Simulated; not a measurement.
Two states of VF$_{2}$

```yaml
crystal:
  lattice:
    - [4.82126, 0.00000, 0.00000]
    - [0.00000, 4.82126, 0.00000]
    - [0.00000, 0.00000, 3.16927]
  atoms:
    - { symbol: V, position: [0.00000, 0.00000, 0.00000] }
    - { symbol: V, position: [0.50000, 0.50000, 0.50000] }
    - { symbol: F, position: [0.30400, 0.30400, 0.00000] }
    - { symbol: F, position: [0.69600, 0.69600, 0.00000] }
    - { symbol: F, position: [0.80400, 0.19600, 0.50000] }
    - { symbol: F, position: [0.19600, 0.80400, 0.50000] }
```

Single point with r2SCAN, with U_eff = 4.89 eV on V d (all-electron-ortho-atomic projectors). Cutoff 500 eV, PAW datasets, 5×5×7 Γ-centred k mesh, fermi-dirac filling (width 0.1 eV).

State A: V1 up, V2 up (collinear spin). State B: V1 up, V2 down (collinear spin).

Task: Which state is lower, and how do they differ?

Result: State A is lower by 1.2 meV an atom at zero smearing.

```
state  free energy (meV/atom)  largest moment in a small sphere (μB)  net moment (μB/cell)  gap on mesh (eV)  pressure (GPa)  largest force (eV/Å)
    A                     0.0                                   2.30                  6.00              3.55             7.0                  0.12
    B                     1.2                                   2.29                  0.00              4.60             6.9                  0.12
```

Origin: a known structure type with other elements, at an estimated volume, so it need not be a known compound. Caveats: an odd or shifted mesh can miss the band edges, so this level's true gap may be smaller.

Run times: of two timed runs behind this (inputs of 6 atoms), the shorter needed 79 s of wall time and the longer 82 s, on one thread (processor not recorded). The program was a development build.
